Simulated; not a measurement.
Crystal: VAs.

```
V As
1.0
     3.06811    0.00000    0.00000
     0.00000    3.06811    0.00000
     0.00000    0.00000    3.06811
V As
1 1
Direct
  0.00000 0.00000 0.00000
  0.50000 0.50000 0.50000
```

The cell was built by a generator and needn't be a form met in nature.

Base run:

```yaml
Program: an electronic-structure code
Functional: PBE
Potentials_or_basis: built-in PAW
Cutoff: "420 eV (not typed: the program's choice for these potentials)"
k_mesh: 7 × 7 × 7
Occupations: fermi-dirac, width 0.05 eV
Spin: collinear spin, ferromagnetic start
Starting_moments: "[1.0, 0.0] μB"
Fixed_moment: 1 μB
```

Its results: pressure 1.5 GPa; site moments V +0.85; As -0.01 μB.

Task: The run is repeated on the same cell with these changes: fixed moment from 1 μB to 3 μB; moments at the start from [1.0, 0.0] to [3.0, 0.0]. What comes out?

Result: Pressure 17.5 GPa; site moments V +2.32; As +0.12 μB.

Caveats: the total moment is fixed, so each spin has its own Fermi level; the thresholds are loose for stress.

Run times: of two timed runs behind this (PBE single point; inputs of 2 atoms), the shorter took 1 s of wall time and the longer 1.2 s, on 2 threads of Arm Neoverse V2. The hosts were shared with other jobs. The program was a development build.
